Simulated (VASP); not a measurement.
From VASP inputs to the unnamed code: BaSrTe₂ (strained ordered alloy on rocksalt lattice)

INCAR

```
LWAVE = .FALSE.
NSW = 0
ISMEAR = -1
ISIF = 2
IBRION = -1
LCHARG = .FALSE.
LREAL = .FALSE.
EDIFF = 1E-7
LASPH = .TRUE.
GGA = PE
NELM = 120
ENCUT = 520
SIGMA = 0.02
PREC = Accurate
NBANDS = 24
```

KPOINTS

```
KPOINTS created by Atomic Simulation Environment
0
Gamma
6 6 4
0 0 0
```

KPOINTS_OPT

```
special points
6
Reciprocal
0.0000000000 0.0000000000 0.0000000000 1
0.0000000000 0.5000000000 0.0000000000 1
0.5000000000 0.5000000000 0.0000000000 1
0.0000000000 0.0000000000 0.5000000000 1
0.0000000000 0.5000000000 0.5000000000 1
0.5000000000 0.5000000000 0.5000000000 1
```

POSCAR

```
Sr Te Ba
 1.0000000000000000
     4.8787595511999999    0.0709859515000000    0.0000000000000000
     0.0709859515000000    4.8787595511999999    0.0000000000000000
     0.0000000000000000    0.0000000000000000    6.8985007198000003
 Sr  Te  Ba
   1   2   1
Cartesian
  0.0000000000000000  0.0000000000000000  0.0000000000000000
  0.0000000000000000  0.0000000000000000  3.4492503598999997
  2.4748727513499995  2.4748727513499995  0.0000000000000000
  2.4748727513499995  2.4748727513499995  3.4492503598999997
```

VASP ran with the recommended PBE PAW datasets (32 valence electrons in the cell).

**Question.** Write an unnamed-code input for this cell and level of theory.

**Answer.** 

```yaml
crystal:
  lattice:
    - [4.8787595512, 0.0709859515, 0.0]
    - [0.0709859515, 4.8787595512, 0.0]
    - [0.0, 0.0, 6.8985007198]
  atoms:
    - { symbol: Sr, position: [0.0, 0.0, 0.0] }
    - { symbol: Te, position: [0.0, 0.0, 0.5] }
    - { symbol: Ba, position: [0.5, 0.5, 0.5] }
    - { symbol: Te, position: [0.5, 0.5, 0.0] }
kpoints:
  mp_grid: { grid: [6, 6, 4] }
  band_path:
    path:
      - [0.0, 0.0, 0.0]
      - [0.0, 0.5, 0.0]
      - [0.5, 0.5, 0.0]
      - [0.0, 0.0, 0.5]
      - [0.0, 0.5, 0.5]
      - [0.5, 0.5, 0.5]
    npoints: 1
hamiltonian:
  xc: pbe
scf:
  occupations: { method: fermi_dirac, width: 0.02 }
  n_extra_bands: 5
output:
  forces: true
  stress: true
  eigenvalues: true
```

Other inputs would serve too.

|  | VASP | unnamed code |
| --- | --- | --- |
| gap between bands v and c | 1.59 eV | 1.66 eV |
| least direct gap | 1.59 eV | 1.66 eV |
| pressure | 0.4 GPa | 0.2 GPa |

The two codes use different PAW datasets and cutoffs. VASP's cell holds 32 valence electrons and the unnamed code's 52. The unnamed code's stress includes a Pulay correction; VASP's doesn't.

Run time: the PBE single point behind this (4 atoms in its input) took 63 s of wall time on one MPI rank of Intel Xeon 6975P-C. Command: `mpirun -np 1 vasp_std`. The host was shared with other jobs.
